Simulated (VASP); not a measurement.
# C: absorption at finite temperature by a displaced supercell

C, Fd-3m (no. 227), 2 atoms in the cell. PBE, special (one-shot) thermal displacements in a supercell, independent-particle optics; PAW potentials C (PBE set).

Variation: as recommended; Supercell: 3 × 3 × 3; Mesh for the optics: 5 × 5 × 5.

## Input

INCAR.step1:
```
  PREC = Accurate
  ENCUT = 400
  EDIFF = 1E-8
  LREAL = F
  LASPH = T
  LWAVE = F
  LCHARG = F
  ALGO = Normal
  NELM = 100
  ISMEAR = 0
  SIGMA = 0.01
  EFERMI = MIDGAP
  GGA = PE
  IBRION = 2
  ISIF = 3
  NSW = 60
  EDIFFG = -0.001
```

INCAR.step2:
```
  PREC = Accurate
  ENCUT = 400
  EDIFF = 1E-7
  LREAL = F
  LASPH = T
  LWAVE = F
  LCHARG = F
  ALGO = Normal
  NELM = 100
  ISMEAR = 0
  SIGMA = 0.01
  EFERMI = MIDGAP
  GGA = PE
  IBRION = 6
  NFREE = 2
  POTIM = 0.015
  NSW = 1
  PHON_LMC = T
  PHON_NSTRUCT = 0
  PHON_NTLIST = 3
  PHON_TLIST = 0.0 300.0 700.0
  KPAR = 2
```

INCAR.step3:
```
  PREC = Normal
  ENCUT = 400
  EDIFF = 1E-6
  LREAL = Auto
  LASPH = T
  LWAVE = F
  LCHARG = F
  ALGO = Normal
  NELM = 100
  ISMEAR = 0
  SIGMA = 0.05
  EFERMI = MIDGAP
  GGA = PE
  NCORE = 1
  LOPTICS = T
  CSHIFT = 0.02
  NEDOS = 3000
  KPAR = 4
  ISYM = 0
  NBANDS = 243
```

KPOINTS.step1:
```
k-points
0
Gamma
  14 14 14
```

KPOINTS.step2:
```
Automatic mesh
0
Gamma
  2 2 2
  0 0 0
```

KPOINTS.step3:
```
Automatic mesh
0
Gamma
  5 5 5
  0 0 0
```

POSCAR.step1:
```
C
1.0
    0.0000000000      1.7833700000      1.7833700000
    1.7833700000      0.0000000000      1.7833700000
    1.7833700000      1.7833700000      0.0000000000
C
2
Direct
    0.7500000000      0.7500000000      0.7500000000
    0.5000000000      0.5000000000      0.5000000000
```

POSCAR.step2:
```
C
 1.0000000000000000
     0.0000000000000000    5.3431328143674302    5.3431328143674302
     5.3431328143674302    0.0000000000000000    5.3431328143674302
     5.3431328143674302    5.3431328143674302    0.0000000000000000
 C
  54
Direct
  0.2500000000000000  0.2500000000000000  0.2500000000000000
  0.2500000000000000  0.2500000000000000  0.5833333333333334
  0.2500000000000000  0.2500000000000000  0.9166666666666667
  0.2500000000000002  0.5833333333333335  0.2499999999999999
  0.2500000000000000  0.5833333333333334  0.5833333333333334
  0.2500000000000000  0.5833333333333334  0.9166666666666667
  0.2500000000000002  0.9166666666666667  0.2499999999999999
  0.2500000000000000  0.9166666666666667  0.5833333333333334
  0.2500000000000002  0.9166666666666666  0.9166666666666665
  0.5833333333333335  0.2500000000000002  0.2499999999999999
  0.5833333333333334  0.2500000000000000  0.5833333333333334
  0.5833333333333334  0.2500000000000000  0.9166666666666667
  0.5833333333333334  0.5833333333333334  0.2500000000000000
  0.5833333333333334  0.5833333333333334  0.5833333333333334
  0.5833333333333334  0.5833333333333334  0.9166666666666667
  0.5833333333333334  0.9166666666666667  0.2500000000000000
  0.5833333333333334  0.9166666666666667  0.5833333333333334
  0.5833333333333336  0.9166666666666666  0.9166666666666666
  0.9166666666666667  0.2500000000000002  0.2499999999999999
  0.9166666666666667  0.2500000000000000  0.5833333333333334
  0.9166666666666666  0.2500000000000002  0.9166666666666665
  0.9166666666666667  0.5833333333333334  0.2500000000000000
  0.9166666666666667  0.5833333333333334  0.5833333333333334
  0.9166666666666666  0.5833333333333336  0.9166666666666666
  0.9166666666666666  0.9166666666666666  0.2500000000000002
  0.9166666666666665  0.9166666666666665  0.5833333333333336
  0.9166666666666666  0.9166666666666666  0.9166666666666666
  0.1666666666666666  0.1666666666666666  0.1666666666666667
  0.1666666666666667  0.1666666666666667  0.5000000000000000
  0.1666666666666667  0.1666666666666667  0.8333333333333335
  0.1666666666666666  0.4999999999999999  0.1666666666666667
  0.1666666666666666  0.4999999999999999  0.5000000000000000
  0.1666666666666669  0.5000000000000001  0.8333333333333334
  0.1666666666666666  0.8333333333333334  0.1666666666666667
  0.1666666666666667  0.8333333333333334  0.4999999999999999
  0.1666666666666669  0.8333333333333334  0.8333333333333334
  0.4999999999999999  0.1666666666666666  0.1666666666666667
  0.4999999999999998  0.1666666666666665  0.5000000000000001
  0.5000000000000001  0.1666666666666669  0.8333333333333334
  0.4999999999999999  0.4999999999999999  0.1666666666666666
  0.4999999999999999  0.4999999999999999  0.4999999999999999
  0.5000000000000001  0.5000000000000001  0.8333333333333334
  0.4999999999999999  0.8333333333333334  0.1666666666666667
  0.4999999999999999  0.8333333333333334  0.4999999999999999
  0.5000000000000001  0.8333333333333334  0.8333333333333334
  0.8333333333333334  0.1666666666666666  0.1666666666666667
  0.8333333333333334  0.1666666666666667  0.4999999999999999
  0.8333333333333334  0.1666666666666669  0.8333333333333334
  0.8333333333333334  0.4999999999999999  0.1666666666666667
  0.8333333333333334  0.4999999999999999  0.4999999999999999
  0.8333333333333334  0.5000000000000001  0.8333333333333334
  0.8333333333333334  0.8333333333333334  0.1666666666666667
  0.8333333333333334  0.8333333333333334  0.5000000000000001
  0.8333333333333334  0.8333333333333334  0.8333333333333334
```

Commands (each step's output is kept before the next begins; the step before writes the POSCAR.T files):
```
cat potpaw_PBE.64/C/POTCAR > POTCAR
cp INCAR.step1 INCAR
cp KPOINTS.step1 KPOINTS
cp POSCAR.step1 POSCAR
mpirun -np 8 vasp_std > vasp.out
cp CONTCAR POSCAR
cp INCAR.step2 INCAR
cp KPOINTS.step2 KPOINTS
cp POSCAR.step2 POSCAR
mpirun -np 8 vasp_std > vasp.out
cp INCAR.step3 INCAR
cp KPOINTS.step3 KPOINTS
mpirun -np 8 vasp_std > vasp.out
cp POSCAR.T=0. POSCAR
mpirun -np 8 vasp_std > vasp.out
cp POSCAR.T=300. POSCAR
mpirun -np 8 vasp_std > vasp.out
cp POSCAR.T=700. POSCAR
mpirun -np 8 vasp_std > vasp.out
```

## Result

- Zero-point change of the gap (meV): -284

Gap at the supercell's Gamma point:

| T (K) | averaged edges (eV) | extreme levels (eV) | change (meV) |
|---|---|---|---|
| 0 | 3.861 | 3.439 | -283.5 |
| 300 | 3.858 | 3.434 | -285.8 |
| 700 | 3.805 | 3.339 | -339.5 |

Absorptive part of the dielectric function, broadened by 0.25 eV:

| E (eV) | atoms at rest | 0 K | 300 K | 700 K |
|---|---|---|---|---|
| 0.50 | 0.001 | 0.001 | 0.001 | 0.001 |
| 0.80 | 0.001 | 0.002 | 0.002 | 0.002 |
| 1.10 | 0.002 | 0.002 | 0.002 | 0.002 |
| 1.40 | 0.003 | 0.003 | 0.003 | 0.003 |
| 1.70 | 0.003 | 0.004 | 0.004 | 0.004 |
| 2.00 | 0.004 | 0.005 | 0.005 | 0.005 |
| 2.30 | 0.005 | 0.006 | 0.006 | 0.006 |
| 2.60 | 0.006 | 0.007 | 0.007 | 0.007 |
| 2.90 | 0.007 | 0.009 | 0.009 | 0.010 |
| 3.20 | 0.008 | 0.014 | 0.014 | 0.018 |
| 3.50 | 0.009 | 0.024 | 0.025 | 0.032 |
| 3.80 | 0.011 | 0.044 | 0.045 | 0.061 |
| 4.10 | 0.013 | 0.076 | 0.077 | 0.101 |
| 4.40 | 0.016 | 0.122 | 0.124 | 0.162 |
| 4.70 | 0.022 | 0.238 | 0.241 | 0.313 |
| 5.00 | 0.047 | 0.495 | 0.500 | 0.626 |
| 5.30 | 0.187 | 1.009 | 1.020 | 1.220 |
| 5.60 | 0.582 | 1.735 | 1.745 | 1.893 |
| 5.90 | 1.611 | 2.184 | 2.191 | 2.278 |

Limits: The shift is that of supercells of 54 atoms and isn't converged in their size; the gap is that between states which the supercell folds onto Gamma, and can miss the true band edges; the optics are of independent particles, without excitons, on a coarse mesh whose single transitions still show.

VASP 6.6.1 took 2718 s on 8 cores (AMD EPYC 9R14 (Zen 4)), a shared host.
